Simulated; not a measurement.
# LaSi (CrB type): response to moved atoms and strain

Aim: move atoms of LaSi (CrB type) or strain its cell, and read the forces, the stress and the rise in energy. The cell was built by placing the elements on the sites of a structure type; the runs don't test whether it is the stable form.

Computed with an electronic-structure code (DFT PBEsol, scalar-relativistic, plane waves, PAW, unless a step's input says otherwise).

## Step 1: The structure to begin with

Symmetry: Cmcm, No. 63, orthorhombic system. Conventional cell: a = 4.500 Å, b = 11.165 Å, c = 3.939 Å, α = 90.00°, β = 90.00°, γ = 90.00°. La (site symmetry m2m) has 7 Si at 3.10 to 3.25 Å as nearest neighbours. Around Si (site symmetry m2m) lie 2 Si at 2.48 Å and 7 La at 3.10 to 3.25 Å.

Coordinates:

```
La Si
1.0
     2.24979   -5.58243    0.00000
     2.24979    5.58243    0.00000
     0.00000    0.00000    3.93945
La Si
2 2
Direct
  0.85834 0.14166 0.25000
  0.14166 0.85834 0.75000
  0.56753 0.43247 0.25000
  0.43247 0.56753 0.75000
```

An earlier run at PBEsol left this cell at 24.738 Å³/atom and 0.00 GPa (8×8×8 mesh).

The changes: atom 1 (La) moved 0.05 Å along x; strain e3 = +0.01, atoms carried along.

## Step 2: Atom 1 (La) moved 0.05 Å along x

input.yaml reads:

```yaml
crystal:
  lattice:
    - [2.2497909607, -5.5824345945, 0.0]
    - [2.2497909607, 5.5824345945, 0.0]
    - [0.0, 0.0, 3.9394480925]
  atoms:
    - { symbol: La, position: [0.869453827, 0.15277046, 0.25] }
    - { symbol: La, position: [0.1416583165, 0.8583416835, 0.75] }
    - { symbol: Si, position: [0.5675316236, 0.4324683764, 0.25] }
    - { symbol: Si, position: [0.4324683764, 0.5675316236, 0.75] }
basis:
  ecutwfc: 420
  ecutrho_ratio: 4
kpoints:
  mp_grid: { grid: [8, 8, 8] }
hamiltonian:
  xc: pbesol
scf:
  occupations: { method: gaussian, width: 0.05 }
output:
  forces: true
  stress: true
  eigenvalues: true
```

What it wrote (excerpt; [...] marks lines left out):

```text
Warning: RAYON_NUM_THREADS=4 ignored (pool sized by the plan → 4); use --threads N
[...]
Pseudopotentials: kind: paw
Pseudopotential: La, paw, valence charge 11, recommended cutoff 420 eV (normal), La.paw
Pseudopotential: Si, paw, valence charge 4, recommended cutoff 420 eV (normal), Si.paw
Functional definition: PBEsol
[...]
Crystal: 4 atoms, lattice volume = 98.954 Å³
Basis set: ecut = 420 eV, 1905 PW (Γ), exchange–correlation on 90×90×54 points (8 copies of the dense FFT grid, shifted against one another)
Bands: 19, of which v1, the nominal top of the filled ones, is band 15 counted from 1 (14 counted from 0)
Symmetry: 2 space group operations
Space group: Pm (ITA 6), of the structure as read, at distance tolerance 4.6e-5 Å
k-points: 170 of 512 (time reversal used)
[...]
SCF iter   1: F=—  HF=-13568.621091 eV  |F-HF|=—  |Δ(HF+E_count)|=         —  Δρ=3.83e-3  dr2=3.43e-2  ethr=1.77e-3  ⟨swp⟩=6.1  Hψ=17797  notcnv=0
[...]
SCF iter   6: F=-13568.612946 eV  HF=-13568.612946 eV  |F-HF|=1.75e-9  |Δ(HF+E_count)|=   1.01e-8  Δρ=3.43e-6  dr2=1.09e-8  ethr=3.33e-10  ⟨swp⟩=8.6  Hψ=16447  notcnv=0
[...]
SCF converged after 6 iterations
Free energy (F): -13568.612946 eV
[...]
E sigma→0 (E₀):  -13568.610239 eV
Entropy (-TS):   -0.005415 eV (-1.354 meV/atom)
Fermi energy:    11.068719 eV
[...]
--- Forces (eV/Å), atoms counted from 1 ---
  atom   1  La    -0.31274152     0.00809168     0.00000000
  atom   2  La     0.06496321     0.00299391     0.00000000
  atom   3  Si     0.07500973    -0.00150004     0.00000000
  atom   4  Si     0.17277057    -0.00958573     0.00000000
[...]
--- Stress (GPa, compression-positive) ---
        0.053770      -0.384091       0.000000
       -0.384091       0.006474       0.000000
        0.000000       0.000000       0.018187
  P = ⅓ Tr σ = 0.0261 GPa (0.261 kbar)
--- Band table (eV; the first three rows and the last of 170) ---
  k-point 0: bands = ["-21.4021", "-21.2248", "-5.6532", "-5.1905", "-5.0024", "-5.0015", "-4.6590", "-4.5988", "1.2494", "5.3177", "8.8124", "9.0337", "9.2352", "9.5167", "11.5640", "11.7455", "12.4771", "12.5063", "12.5262"]
[...]
```

Wall time 16 s (4 threads of an Arm CPU, shared host); peak memory 0.57 GiB.

Result: volume 24.738 Å³/atom, pressure 0.03 GPa, no gap.

Forces on the atoms, as numbers:

| atom | x (eV/Å) | y (eV/Å) | z (eV/Å) |
| --- | --- | --- | --- |
| La1 | -0.313 | 0.008 | 0.000 |
| La2 | 0.065 | 0.003 | 0.000 |
| Si3 | 0.075 | -0.002 | 0.000 |
| Si4 | 0.173 | -0.010 | 0.000 |

## Step 3: Strain e3 = +0.01, atoms carried along

Changes to input.yaml since step 2:

```diff
@@ -4,5 +4,5 @@
     - [2.2497909607, 5.5824345945, 0.0]
-    - [0.0, 0.0, 3.9394480925]
+    - [0.0, 0.0, 3.9788425734]
   atoms:
-    - { symbol: La, position: [0.869453827, 0.15277046, 0.25] }
+    - { symbol: La, position: [0.8583416835, 0.1416583165, 0.25] }
     - { symbol: La, position: [0.1416583165, 0.8583416835, 0.75] }
```

What it wrote (excerpt; [...] marks lines left out):

```text
Warning: RAYON_NUM_THREADS=4 ignored (pool sized by the plan → 4); use --threads N
[...]
[... 4 set-up lines as earlier in the session ...]
[...]
Crystal: 4 atoms, lattice volume = 99.943 Å³
Basis set: ecut = 420 eV, 1937 PW (Γ), exchange–correlation on 90×90×54 points (8 copies of the dense FFT grid, shifted against one another)
Bands: 19, of which v1, the nominal top of the filled ones, is band 15 counted from 1 (14 counted from 0)
Symmetry: 8 space group operations
Space group: Cmcm (ITA 63), of the structure as read, at distance tolerance 4.6e-5 Å
k-points: 105 of 512
[...]
SCF iter   1: F=—  HF=-13568.625590 eV  |F-HF|=—  |Δ(HF+E_count)|=         —  Δρ=3.87e-3  dr2=3.77e-2  ethr=1.77e-3  ⟨swp⟩=6.3  Hψ=10925  notcnv=0
[...]
SCF converged after 6 iterations
Free energy (F): -13568.616893 eV
[...]
E sigma→0 (E₀):  -13568.614060 eV
Entropy (-TS):   -0.005666 eV (-1.417 meV/atom)
Fermi energy:    10.927929 eV
[...]
--- Forces (eV/Å), atoms counted from 1 ---
  atom   1  La     0.00000000    -0.03918604     0.00000000
  atom   2  La     0.00000000     0.03918604     0.00000000
  atom   3  Si     0.00000000     0.00074914     0.00000000
  atom   4  Si     0.00000000    -0.00074914     0.00000000
[...]
--- Stress (GPa, compression-positive) ---
       -0.515278       0.000000       0.000000
        0.000000      -0.338893       0.000000
        0.000000       0.000000      -1.214602
  P = ⅓ Tr σ = -0.6896 GPa (-6.896 kbar)
--- Band table (eV; the first three rows and the last of 105) ---
  k-point 0: bands = ["-21.5527", "-21.3816", "-5.7813", "-5.3293", "-5.1709", "-5.1446", "-4.8212", "-4.7702", "1.1743", "5.1999", "8.7196", "8.9266", "9.0616", "9.3878", "11.4953", "11.5462", "12.2910", "12.3483", "12.3622"]
[...]
```

Run time: 7.4 s. Hardware: 4 threads of an Arm CPU, shared host; peak memory 0.51 GiB.

In short: volume 24.986 Å³/atom, pressure -0.69 GPa, no gap.

Forces on the atoms, as numbers:

| atom | x (eV/Å) | y (eV/Å) | z (eV/Å) |
| --- | --- | --- | --- |
| La1 | 0.000 | -0.039 | 0.000 |
| La2 | 0.000 | 0.039 | 0.000 |

## Step 4: Results

| change | change of free energy (meV/atom) | largest force (eV/Å) | largest change of stress (GPa) |
| --- | --- | --- | --- |
| atom 1 (La) moved 0.05 Å along x | 1.96 | 0.313 | 0.38 |
| strain e3 = +0.01, atoms carried along | 0.97 | 0.039 | 1.19 |

Moving atom 1 by 0.05 Å meets a restoring force of 0.313 eV/Å along the move, a force constant of about 6.3 eV/Å². The strain e3 = +0.01 changes that stress component by -1.19 GPa (compression positive), a ratio of 119 GPa; that is a secant over a finite strain with the atoms carried along, not the elastic constant. Not one of these changes lowers the energy.
